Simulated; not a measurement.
# LaN: the cell at several levels of theory

How does the equilibrium cell of LaN as a honeycomb monolayer depend on the functional? It is relaxed with PBE, r2SCAN, PBEsol, LDA and HSE06. This is a trial cell built on a prototype, not taken from a measured structure, and it needn't be the compound's ground state.

Code: an electronic-structure code. PAW datasets, plane waves, zero pressure. (Calculated; spin-unpolarised; the phase may be known or hypothetical.)

## (1) The structure to begin with

In-plane lattice: a = 4.246 Å, b = 4.246 Å, γ = 120.0°; thickness between the outer nuclei 0.40 Å. Around La lie 3 N at 2.48 Å; around N lie 3 La at 2.48 Å.

As a file:

```cif
data_structure
_symmetry_space_group_name_H-M 'P 1'
_symmetry_Int_Tables_number 1
_cell_length_a 4.2460
_cell_length_b 4.2460
_cell_length_c 16.0000
_cell_angle_alpha 90.000
_cell_angle_beta 90.000
_cell_angle_gamma 120.000
_cell_volume 249.81
loop_
_atom_site_label
_atom_site_type_symbol
_atom_site_fract_x
_atom_site_fract_y
_atom_site_fract_z
_atom_site_occupancy
La1 La 0.33333 0.66667 0.50000 1
N1 N 0.66667 0.33333 0.52500 1
```
The sheet repeats along a and b alone.

## (2) Relaxation with PBE

input.yaml

```yaml
crystal:
  lattice:
    - [4.2459854803, 0.0, 0.0]
    - [-2.1229927401, 3.67713129, 0.0]
    - [0.0, 0.0, 16.0]
  atoms:
    - { symbol: La, position: [0.3333333333, 0.6666666667, 0.5] }
    - { symbol: "N", position: [0.6666666667, 0.3333333333, 0.525] }
  periodic: [true, true, false]
kpoints:
  mp_grid: { grid: [6, 6, 1] }
hamiltonian:
  xc: pbe
scf:
  occupations: { method: fermi_dirac, width: 0.02 }
relax:
  f_tol: 0.005
  cell: {}
```

The program printed:

```text
Warning: crystal.periodic: the lattice vector that does not repeat stood 0.000° off the slab's normal, 16.000 Å along it as the deck builds it. The run solves the slab on a vector along the normal, 24.600 Å long, with every atom where it was (on the deck's vector they left 15.60 Å outside them, and the widest stretch free of ions among them is 0.40 Å). A fractional position that the run reports is one of the run's cell, which starts as this one, and not of the deck's: it goes into a deck with that cell's vectors. The slab on that cell runs as it stands in a deck that lists each atom with its symbol and moment, types crystal.periodic and leaves out crystal.checkpoint, crystal.saddle_side, crystal.structure_sha256, crystal.space_group, crystal.setting, crystal.reduce_to_primitive, crystal.supercell, crystal.defects and each atom's wyckoff. Where those keys changed the vectors of the plane, lay the indices of each lattice_plane and lattice_line anew on these rows. Along the normal they count this vector already. An outside_sphere can name other atoms there (type this run's as sites). In the order of the run's atom list the slab is: crystal.lattice: [[4.2459854803, 0.0, 0.0], [-2.1229927401, 3.67713129, 0.0], [0.0, -0.0, 24.6]]; position: [0.3333333333, 0.6666666667, 0.3252032520325203]; position: [0.6666666667000001, 0.3333333332999999, 0.34146341463414637];
crystal.periodic: the lattice vector that does not repeat stood 0.000° off the slab's normal, 16.000 Å along it as the deck builds it. The run solves the slab on a vector along the normal, 24.600 Å long, with every atom where it was (on the deck's vector they left 15.60 Å outside them, and the widest stretch free of ions among them is 0.40 Å). A fractional position that the run reports is one of the run's cell, which starts as this one, and not of the deck's: it goes into a deck with that cell's vectors. The slab on that cell runs as it stands in a deck that lists each atom with its symbol and moment, types crystal.periodic and leaves out crystal.checkpoint, crystal.saddle_side, crystal.structure_sha256, crystal.space_group, crystal.setting, crystal.reduce_to_primitive, crystal.supercell, crystal.defects and each atom's wyckoff. Where those keys changed the vectors of the plane, lay the indices of each lattice_plane and lattice_line anew on these rows. Along the normal they count this vector already. An outside_sphere can name other atoms there (type this run's as sites). In the order of the run's atom list the slab is: crystal.lattice: [[4.2459854803, 0.0, 0.0], [-2.1229927401, 3.67713129, 0.0], [0.0, -0.0, 24.6]]; position: [0.3333333333, 0.6666666667, 0.3252032520325203]; position: [0.6666666667000001, 0.3333333332999999, 0.34146341463414637];
Engine: dft, x86_64-unknown-linux-gnu
Pseudopotentials: kind: paw
Pseudopotential: La, paw, valence charge 11, recommended cutoff 420 eV (normal), La.paw
Pseudopotential: N, paw, valence charge 5, recommended cutoff 420 eV (normal), N.paw
Functional definition: PBE
  parameter kappa = 0.804
  parameter beta = 0.06672455060314922
  exchange = pbe_x(kappa = kappa, mu = beta*pi^2/3)
  correlation = pbe_c(beta = beta)
Crystal: 2 atoms, lattice volume = 384.081 Å³
Basis set: ecut = 420 eV, 7445 PW (Γ), exchange–correlation on 60×60×360 points (8 copies of the dense FFT grid, shifted against one another)
Bands: 12, of which v1, the nominal top of the filled ones, is band 8 counted from 1 (7 counted from 0)
Symmetry: 6 space group operations
Space group: P3m1 (ITA 156), of the structure as read, at distance tolerance 7.3e-5 Å
k-points: 7 of 36 (time reversal used)
Non-local potential: La, projectors of the file, l = 0: 3, l = 1: 2, l = 2: 2, l = 3: 3
Non-local potential: N, projectors of the file, l = 0: 2, l = 1: 2, l = 2: 1
PAW form: soft (Blöchl's): semilocal exchange-correlation on the pseudo side does not see the compensation charge
PAW one-centre angular grid: La, 590 points (default); XC on 64 Gauss nodes
PAW one-centre angular grid: N, 110 points (default); XC on 64 Gauss nodes
Initial density: superposition of atomic densities (neutral atoms: chi_scale 0, normalization atom), corrected by the library's trained network
Initial wavefunctions: pseudopotential atomic-orbital guess
Functional: x = pbe(κ = 0.804, μ = 0.2195149727645171), c = pbe(β = 0.06672455060314922)
SCF iter   1: F=—  HF=-6634.972247 eV  |F-HF|=—  |Δ(HF+E_count)|=         —  Δρ=3.86e-3  dr2=1.57e-1  ethr=1.77e-3  ⟨swp⟩=8.1  Hψ=658  notcnv=0
preconditioner: auto → none  [insulator: Δε(μ)=0.521 eV  Ē_g=5.804 eV  σ=0.020 eV  W_gap=1.00  n_scr=12 (ndim 8)  ℏωp=5.4 eV  f_vac=0.780  D(μ)=0.00/eV (n_scr^D=0)  ε∞_Penn≈1.9]
SCF iter   2: F=—  HF=-6635.085708 eV  |F-HF|=—  |Δ(HF+E_count)|=   1.13e-1  Δρ=1.13e-2  dr2=1.29e0  ethr=9.80e-4  ⟨swp⟩=4.6  Hψ=275  notcnv=0  recentre
preconditioner: auto → LDOS  [insulator: Δε(μ)=0.141 eV  Ē_g=5.160 eV  σ=0.020 eV  W_gap=0.57  n_scr=12 (ndim 8)  ℏωp=5.4 eV  f_vac=0.786  D(μ)=1.83/eV (n_scr^D=6)  ε∞_Penn≈2.1  β→1.0]
SCF iter   3: F=—  HF=-6634.958796 eV  |F-HF|=—  |Δ(HF+E_count)|=   1.27e-1  Δρ=1.25e-3  dr2=2.38e-2  ethr=9.80e-4  ⟨swp⟩=4.7  Hψ=223  notcnv=0
SCF iter   4: F=—  HF=-6634.957933 eV  |F-HF|=—  |Δ(HF+E_count)|=   8.63e-4  Δρ=6.66e-4  dr2=2.58e-3  ethr=1.49e-4  ⟨swp⟩=4.0  Hψ=200  notcnv=0
SCF iter   5: F=—  HF=-6634.958003 eV  |F-HF|=—  |Δ(HF+E_count)|=   7.01e-5  Δρ=1.80e-4  dr2=4.74e-4  ethr=1.61e-5  ⟨swp⟩=4.1  Hψ=200  notcnv=0
SCF iter   6: F=—  HF=-6634.957977 eV  |F-HF|=—  |Δ(HF+E_count)|=   2.60e-5  Δρ=3.22e-5  dr2=1.30e-5  ethr=2.96e-6  ⟨swp⟩=3.1  Hψ=138  notcnv=0
SCF iter   7: F=—  HF=-6634.957978 eV  |F-HF|=—  |Δ(HF+E_count)|=   6.03e-7  Δρ=9.28e-6  dr2=1.15e-6  ethr=8.12e-8  ⟨swp⟩=3.1  Hψ=173  notcnv=0
SCF iter   8: F=-6634.957978 eV  HF=-6634.957978 eV  |F-HF|=2.40e-8  |Δ(HF+E_count)|=   3.75e-7  Δρ=2.20e-6  dr2=5.55e-8  ethr=6.25e-10  ⟨swp⟩=4.7  Hψ=422  notcnv=0
SCF 1 converged in 8 iterations: F = -6634.957978 eV  dr2 = 5.55e-8
relax step   1: F+E_penalty+E_count = -6634.95797825 eV  Δ(F+E_penalty+E_count) = +0.000e0 eV  max|allowed force component| = 1.295e0 eV/Å  Δτ_max = 0.0000 Å  P = -5.383 N/m  Ω = 384.081 Å³  fix = [c, alpha, beta]  reactions: c -0.000 N/m  (8 SCF iters, dr2 threshold 1.00e-7 eV, accepted)
Crystal: 2 atoms, lattice volume = 372.789 Å³
Basis set: ecut = 420 eV, 7169 PW (Γ), exchange–correlation on 60×60×360 points (8 copies of the dense FFT grid, shifted against one another)
Initial density: handed on by an earlier stage of this run
Initial wavefunctions: those handed on with the density
SCF iter   1: F=—  HF=-6635.453104 eV  |F-HF|=—  |Δ(HF+E_count)|=         —  Δρ=9.55e-3  dr2=6.42e-1  ethr=3.10e-3  ⟨swp⟩=14.0  Hψ=971  notcnv=0
preconditioner: auto → none  [insulator: Δε(μ)=0.666 eV  Ē_g=6.107 eV  σ=0.020 eV  W_gap=1.00  n_scr=12 (ndim 8)  ℏωp=5.4 eV  f_vac=0.788  D(μ)=0.00/eV (n_scr^D=0)  ε∞_Penn≈1.8]
SCF iter   2: F=—  HF=-6635.437234 eV  |F-HF|=—  |Δ(HF+E_count)|=   1.59e-2  Δρ=1.16e-2  dr2=8.63e-1  ethr=3.10e-3  ⟨swp⟩=4.1  Hψ=266  notcnv=0
preconditioner: auto → LDOS  [insulator: Δε(μ)=0.152 eV  Ē_g=5.575 eV  σ=0.020 eV  W_gap=0.50  n_scr=12 (ndim 8)  ℏωp=5.4 eV  f_vac=0.794  D(μ)=1.40/eV (n_scr^D=6)  ε∞_Penn≈2.0  β→1.0]
SCF iter   3: F=—  HF=-6635.308480 eV  |F-HF|=—  |Δ(HF+E_count)|=   1.29e-1  Δρ=2.00e-3  dr2=3.59e-2  ethr=3.10e-3  ⟨swp⟩=4.0  Hψ=219  notcnv=0
SCF iter   4: F=—  HF=-6635.304338 eV  |F-HF|=—  |Δ(HF+E_count)|=   4.14e-3  Δρ=1.06e-3  dr2=5.63e-3  ethr=2.25e-4  ⟨swp⟩=4.9  Hψ=267  notcnv=0
SCF iter   5: F=—  HF=-6635.303678 eV  |F-HF|=—  |Δ(HF+E_count)|=   6.60e-4  Δρ=2.28e-4  dr2=3.65e-4  ethr=3.52e-5  ⟨swp⟩=6.1  Hψ=232  notcnv=0  defer=1
SCF iter   6: F=—  HF=-6635.303663 eV  |F-HF|=—  |Δ(HF+E_count)|=   1.47e-5  Δρ=5.86e-5  dr2=1.64e-5  ethr=2.28e-6  ⟨swp⟩=3.0  Hψ=166  notcnv=0
SCF iter   7: F=—  HF=-6635.303686 eV  |F-HF|=—  |Δ(HF+E_count)|=   2.25e-5  Δρ=1.31e-5  dr2=9.40e-7  ethr=1.02e-7  ⟨swp⟩=2.9  Hψ=172  notcnv=0
SCF iter   8: F=-6635.303687 eV  HF=-6635.303687 eV  |F-HF|=6.88e-9  |Δ(HF+E_count)|=   1.20e-6  Δρ=3.01e-6  dr2=5.75e-8  ethr=1.25e-9  ⟨swp⟩=6.3  Hψ=363  notcnv=0
SCF 2 converged in 8 iterations: F = -6635.303687 eV  dr2 = 5.75e-8
relax step   2: F+E_penalty+E_count = -6635.30368680 eV  Δ(F+E_penalty+E_count) = -3.457e-1 eV  max|allowed force component| = 1.874e-2 eV/Å  Δτ_max = 0.1950 Å  P = -3.329 N/m  Ω = 372.789 Å³  energy of the carried Pulay correction = +1.661e-3 eV  fix = [c, alpha, beta]  reactions: c -0.000 N/m  (8 SCF iters, dr2 threshold 2.00e-7 eV, accepted)
Crystal: 2 atoms, lattice volume = 351.942 Å³
Basis set: ecut = 420 eV, 6863 PW (Γ), exchange–correlation on 60×60×360 points (8 copies of the dense FFT grid, shifted against one another)
iter 1 solved again at ethr=1.14e-3 eV; its pass at ethr=3.10e-3 eV (dr2=1.83e-1 eV) is discarded
SCF iter   1: F=—  HF=-6635.449681 eV  |F-HF|=—  |Δ(HF+E_count)|=         —  Δρ=5.69e-3  dr2=1.87e-1  ethr=1.14e-3  ⟨swp⟩=1.6  Hψ=1033  notcnv=0
preconditioner: auto → none  [insulator: Δε(μ)=0.218 eV  Ē_g=6.262 eV  σ=0.020 eV  W_gap=0.99  n_scr=12 (ndim 8)  ℏωp=5.6 eV  f_vac=0.788  D(μ)=0.03/eV (n_scr^D=0)  ε∞_Penn≈1.8]
SCF iter   2: F=—  HF=-6635.501925 eV  |F-HF|=—  |Δ(HF+E_count)|=   5.22e-2  Δρ=1.00e-2  dr2=5.27e-1  ethr=1.14e-3  ⟨swp⟩=3.9  Hψ=221  notcnv=0  recentre
preconditioner: auto → LDOS  [insulator: Δε(μ)=0.339 eV  Ē_g=5.796 eV  σ=0.020 eV  W_gap=0.83  n_scr=12 (ndim 8)  ℏωp=5.6 eV  f_vac=0.796  D(μ)=2.32/eV (n_scr^D=8)  ε∞_Penn≈1.9  β→1.0]
SCF iter   3: F=—  HF=-6635.418847 eV  |F-HF|=—  |Δ(HF+E_count)|=   8.31e-2  Δρ=9.74e-4  dr2=4.66e-3  ethr=1.14e-3  ⟨swp⟩=2.4  Hψ=144  notcnv=0
SCF iter   4: F=—  HF=-6635.418507 eV  |F-HF|=—  |Δ(HF+E_count)|=   3.40e-4  Δρ=2.79e-4  dr2=3.90e-4  ethr=2.91e-5  ⟨swp⟩=4.6  Hψ=215  notcnv=0
SCF iter   5: F=—  HF=-6635.418763 eV  |F-HF|=—  |Δ(HF+E_count)|=   2.57e-4  Δρ=7.46e-5  dr2=2.49e-5  ethr=2.44e-6  ⟨swp⟩=3.3  Hψ=172  notcnv=0
SCF iter   6: F=—  HF=-6635.418773 eV  |F-HF|=—  |Δ(HF+E_count)|=   9.79e-6  Δρ=1.44e-5  dr2=1.41e-6  ethr=1.56e-7  ⟨swp⟩=3.1  Hψ=160  notcnv=0
SCF iter   7: F=-6635.418773 eV  HF=-6635.418773 eV  |F-HF|=6.21e-8  |Δ(HF+E_count)|=   1.51e-7  Δρ=5.55e-6  dr2=1.77e-7  ethr=1.25e-9  ⟨swp⟩=7.1  Hψ=394  notcnv=0
SCF 3 converged in 7 iterations: F = -6635.418773 eV  dr2 = 1.77e-7
relax step   3: F+E_penalty+E_count = -6635.41877324 eV  Δ(F+E_penalty+E_count) = -1.151e-1 eV  max|allowed force component| = 1.070e-2 eV/Å  Δτ_max = 0.0049 Å  P = -0.778 N/m  Ω = 351.942 Å³  energy of the carried Pulay correction = +4.861e-3 eV  fix = [c, alpha, beta]  reactions: c -0.000 N/m  (7 SCF iters, dr2 threshold 2.00e-7 eV, accepted)
Crystal: 2 atoms, lattice volume = 347.204 Å³
Basis set: ecut = 420 eV, 6815 PW (Γ), exchange–correlation on 60×60×360 points (8 copies of the dense FFT grid, shifted against one another)
iter 1 solved again at ethr=7.15e-5 eV; its pass at ethr=3.10e-3 eV (dr2=1.14e-2 eV) is discarded
SCF iter   1: F=—  HF=-6635.426753 eV  |F-HF|=—  |Δ(HF+E_count)|=         —  Δρ=1.44e-3  dr2=1.18e-2  ethr=7.15e-5  ⟨swp⟩=2.0  Hψ=1054  notcnv=0
preconditioner: auto → LDOS  [insulator: Δε(μ)=0.278 eV  Ē_g=6.147 eV  σ=0.020 eV  W_gap=0.52  n_scr=12 (ndim 8)  ℏωp=5.6 eV  f_vac=0.789  D(μ)=1.50/eV (n_scr^D=6)  ε∞_Penn≈1.8  β→1.0]
SCF iter   2: F=—  HF=-6635.423487 eV  |F-HF|=—  |Δ(HF+E_count)|=   3.27e-3  Δρ=6.46e-4  dr2=8.10e-4  ethr=7.15e-5  ⟨swp⟩=3.3  Hψ=174  notcnv=0
SCF iter   3: F=—  HF=-6635.424362 eV  |F-HF|=—  |Δ(HF+E_count)|=   8.75e-4  Δρ=2.61e-4  dr2=3.90e-4  ethr=5.06e-6  ⟨swp⟩=3.1  Hψ=183  notcnv=0
SCF iter   4: F=—  HF=-6635.424310 eV  |F-HF|=—  |Δ(HF+E_count)|=   5.22e-5  Δρ=7.01e-5  dr2=3.16e-5  ethr=2.44e-6  ⟨swp⟩=2.4  Hψ=139  notcnv=0
SCF iter   5: F=—  HF=-6635.424308 eV  |F-HF|=—  |Δ(HF+E_count)|=   1.53e-6  Δρ=1.46e-5  dr2=2.30e-6  ethr=1.98e-7  ⟨swp⟩=2.6  Hψ=160  notcnv=0
SCF iter   6: F=-6635.424308 eV  HF=-6635.424308 eV  |F-HF|=2.47e-8  |Δ(HF+E_count)|=   2.98e-7  Δρ=3.73e-6  dr2=1.22e-7  ethr=1.25e-9  ⟨swp⟩=5.1  Hψ=457  notcnv=0
SCF 4 converged in 6 iterations: F = -6635.424308 eV  dr2 = 1.22e-7
relax step   4: F+E_penalty+E_count = -6635.42430810 eV  Δ(F+E_penalty+E_count) = -5.535e-3 eV  max|allowed force component| = 5.450e-4 eV/Å  Δτ_max = 0.0069 Å  P = +0.005 N/m  Ω = 347.204 Å³  energy of the carried Pulay correction = +5.614e-3 eV  fix = [c, alpha, beta]  reactions: c +0.000 N/m  (6 SCF iters, dr2 threshold 2.00e-7 eV, accepted)
Basis set: ecut = 420 eV, 6815 PW (Γ), exchange–correlation on 54×54×360 points (8 copies of the dense FFT grid, shifted against one another)
Initial wavefunctions: pseudopotential atomic-orbital guess (no wavefunctions were taken with the density)
iter 1 solved again at ethr=2.17e-7 eV; its pass at ethr=3.10e-3 eV (dr2=3.48e-5 eV) is discarded
SCF iter   1: F=—  HF=-6635.420990 eV  |F-HF|=—  |Δ(HF+E_count)|=         —  Δρ=9.80e-5  dr2=5.35e-6  ethr=2.17e-7  ⟨swp⟩=6.0  Hψ=1050  notcnv=0
preconditioner: auto → LDOS  [insulator: Δε(μ)=0.167 eV  Ē_g=6.171 eV  σ=0.020 eV  W_gap=0.50  n_scr=12 (ndim 8)  ℏωp=5.6 eV  f_vac=0.791  D(μ)=1.39/eV (n_scr^D=6)  ε∞_Penn≈1.8  β→1.0]
SCF iter   2: F=—  HF=-6635.421024 eV  |F-HF|=—  |Δ(HF+E_count)|=   3.41e-5  Δρ=3.22e-5  dr2=3.20e-6  ethr=3.35e-8  ⟨swp⟩=2.9  Hψ=149  notcnv=0
SCF iter   3: F=—  HF=-6635.421055 eV  |F-HF|=—  |Δ(HF+E_count)|=   3.13e-5  Δρ=5.50e-6  dr2=5.45e-8  ethr=2.00e-8  ⟨swp⟩=2.7  Hψ=132  notcnv=0
SCF iter   4: F=—  HF=-6635.421055 eV  |F-HF|=—  |Δ(HF+E_count)|=   1.09e-7  Δρ=1.59e-6  dr2=1.43e-8  ethr=3.41e-10  ⟨swp⟩=3.1  Hψ=169  notcnv=0
SCF iter   5: F=—  HF=-6635.421055 eV  |F-HF|=—  |Δ(HF+E_count)|=   2.50e-8  Δρ=8.11e-7  dr2=3.39e-9  ethr=8.93e-11  ⟨swp⟩=2.7  Hψ=136  notcnv=0
SCF iter   6: F=—  HF=-6635.421055 eV  |F-HF|=—  |Δ(HF+E_count)|=   3.50e-9  Δρ=1.43e-7  dr2=1.33e-10  ethr=2.12e-11  ⟨swp⟩=2.4  Hψ=129  notcnv=0
SCF iter   7: F=-6635.421055 eV  HF=-6635.421055 eV  |F-HF|=5.46e-12  |Δ(HF+E_count)|=  4.62e-10  Δρ=2.97e-8  dr2=8.29e-12  ethr=1.00e-12  ⟨swp⟩=11.9  Hψ=616  notcnv=0
SCF 5 converged in 7 iterations: F = -6635.421055 eV  dr2 = 8.29e-12
relax step   5: F+E_penalty+E_count = -6635.42105544 eV  Δ(F+E_penalty+E_count) = +3.253e-3 eV  max|allowed force component| = 6.333e-4 eV/Å  Δτ_max = 0.0000 Å  P = -0.039 N/m  Ω = 347.204 Å³  fix = [c, alpha, beta]  reactions: c -0.000 N/m  stress off target by 3.87e-2 N/m on what of the cell is left free  SCF on the basis re-selected at this cell (its energy is not comparable with the rows above)  (7 SCF iters)
basis re-selected at this cell: Δ(F+E_penalty+E_count) = +3.253e-3 eV, ΔP = -0.044 N/m vs the last step (what re-selecting the basis moved, of the pressure what is left beyond the Pulay correction that the steps carried, after the strain that the cell walked since its last selection, with what the two solves' SCF thresholds leave and, on support functions, any second-order correction that the steps lacked; it is no measure of the basis error at this ecutwfc). The dense FFT grid was sized anew with the basis: this SCF ran on 27×27×180 points, the steps before it on 30×30×180, so part of this shift can come from that change (see relax.cell in the input reference). This SCF's stress stands 3.87e-2 N/m from its target on what of the cell is left free (relax.cell.stress_2d_tol is 5.00e-2 N/m) and its largest allowed force component is 6.33e-4 eV/Å (relax.f_tol is 5.00e-3 eV/Å): within both
SCF converged after 7 iterations
Free energy (F): -6635.421055 eV
Harris-Foulkes:  -6635.421055 eV  (|F-HF|=5.46e-12)
Internal energy: -6635.419502 eV  (E = F + TS)
E sigma→0 (E₀):  -6635.420278 eV
Entropy (-TS):   -0.001554 eV (-0.777 meV/atom)
Fermi energy:    -2.077355 eV
--- Per-component energies (eV) ---
  E_band       = -227.652557
  E_kinetic    = 321.835889
  E_local      = -9620.899990  (includes V_loc(G=0)·N_el)
  E_nonlocal   = 143.139997
  E_hartree    = 4617.448179
  E_xc         = -199.057754
  E_vxc        = -223.270551  (∫ρ·V_xc dr)
  E_paw        = -5544.444594  (= ΣΔE_a)
  E_vpaw       = -83.354097  (= ΣTr[D̂ρ^β])
  E_aug_tail   = 0.000091  (compensation charges beyond the density's cutoff)
  E_ewald      = 3646.558681
  E_smearing   = -0.001554  (= −TS)
  E_closure    = -0.000000  (closes the sum)
  Σ components = -6635.421055   (vs F -6635.421055, Δ=0.00e0)
--- Forces (eV/Å), atoms counted from 1 ---
  atom   1  La     0.00000000     0.00000000     0.00063347
  atom   2  N      0.00000000    -0.00000000    -0.00063310
  max |Σ_I F_I| component: 3.72e-7 eV/Å
--- 2D stress c σ (N/m, compression-positive) ---
       -0.038710      -0.000000      -0.000000
       -0.000000      -0.038710       0.000000
       -0.000000       0.000000      -0.000000
  P = ½ c Tr σ = -0.0387 N/m
--- Band table (eV; the first three rows and the last of 7) ---
  k-point 0: bands = ["-34.0901", "-18.1826", "-17.6082", "-17.6082", "-14.4878", "-4.8306", "-4.8306", "-3.5957", "-2.2437", "-0.7915", "-0.1663", "0.1078"]
  k-point 1: bands = ["-34.0688", "-18.1553", "-18.1359", "-17.6680", "-13.9005", "-4.8427", "-4.4305", "-3.8253", "-1.9039", "-0.5220", "0.1779", "0.3956"]
  k-point 2: bands = ["-34.0254", "-18.8859", "-18.0994", "-17.7833", "-13.0839", "-4.4354", "-4.2347", "-3.5031", "-1.0774", "0.0045", "0.4198", "0.6346"]
  k-point 6: bands = ["-33.9925", "-19.1537", "-18.1497", "-18.0570", "-12.3881", "-4.4106", "-4.2158", "-2.0773", "-0.7758", "-0.4866", "0.2284", "0.6945"]
  the weakly bound empty levels are not read free of the cell's end (no_gap_told)
--- Relaxed structure (4 steps of the walk, 4 accepted, 1 SCFs on fresh bases) ---
  F+E_penalty+E_count = -6635.42105544 eV   max|allowed force component| = 6.333e-4 eV/Å   (the final SCF, on the basis selected at the relaxed cell)
  cell:  # Å, volume = 347.2044 Å³
    - [4.037008992105269, -2.744677606721017e-11, -2.0773874613381483e-84]
    - [-2.018504496028865, 3.4961523424830987, 3.5918413036307247e-84]
    - [-1.2035776331738731e-83, 1.7080551479253465e-83, 24.6]
  atoms:
    - { symbol: La, position: [0.33333333333333337, 0.6666666666666666, 0.3332110154958321] }
    - { symbol: N, position: [0.6666666666666667, 0.3333333333333333, 0.3334556511708346] }
```

It took 4.9 s on 1 × NVIDIA H100 80GB HBM3 with 2 threads of AMD EPYC 7R13 (Zen 3), shared host; peak host memory 1.4 GiB.

Step by step:

```csv
step,energy change (meV/atom),largest force (eV/Å),area (Å²/atom)
1,0.0,1.2952,7.807
2,-172.9,0.0187,7.577
3,-230.4,0.0107,7.153
4,-233.2,0.0005,7.057
5,-231.5,0.0006,7.057
```

The table lists every geometry solved, with passes on a fresh basis, whose energies don't compare exactly with the rows above.

|  | before | after | change |
| --- | --- | --- | --- |
| a (Å) | 4.246 | 4.037 | -4.92 % |
| area (Å²/atom) | 7.807 | 7.057 | -9.60 % |
| shortest distance (Å) | 2.484 | 2.331 | -6.16 % |
| thickness (Å) | 0.400 | 0.006 | -0.394 Å |

(Continued in part 2 of 3.)
